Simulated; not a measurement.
SrCa2S3, ordered on the rocksalt lattice (I4/mmm) with 6 atoms a cell, relaxed with r2SCAN in a plane-wave code: the symmetry is I4/mmm (No. 139, tetragonal); conventional cell a = 4.123 Å, c = 17.427 Å, 24.69 Å³ an atom. Around Sr lie 6 S at 2.92–2.97 Å; around S lie 5 Ca at 2.82–2.92 Å and 1 Sr at 2.97 Å; around Ca lie 6 S at 2.82–2.93 Å; around S lie 4 Sr at 2.92 Å and 2 Ca at 2.93 Å. The primitive cell holds 6 atoms in 148.11 Å³. Note: simulated data, non-magnetic, for a generated structure that need not be the stable one.

Computed values: HSE06 (6×6×6) gives a least gap of 3.43 eV and a least direct gap of 3.61 eV. r2SCAN's ε∞ is 4.47.

Question: What is the density?

Answer: The cell holds 1 Sr, 3 S, 2 Ca: M = 1×87.620 + 3×32.060 + 2×40.078 = 263.96 u in V = 148.11 Å³. ρ = 1.66054 × M/V = 1.66054 × 263.96/148.11 = 2.959 g/cm³, for the static r2SCAN lattice.

Question: At what wavelength does absorption set in by HSE06, excitons left aside?

Answer: λ = 1239.84 eV nm/E: 361 nm for the least gap, where it needs phonons and is weak, and 343 nm for direct transitions. That lies in the ultraviolet, so by this gap the crystal is transparent to visible light.

Question: What refractive index and reflectivity at normal incidence follow, below the gap and above the phonons?

Answer: n = √4.47 = 2.114; R = ((n − 1)/(n + 1))² = (1.114/3.114)² = 12.8 % a face.

For a response run the program warns that the ground state's bands aren't all converged, so ε∞ carries an extra error.
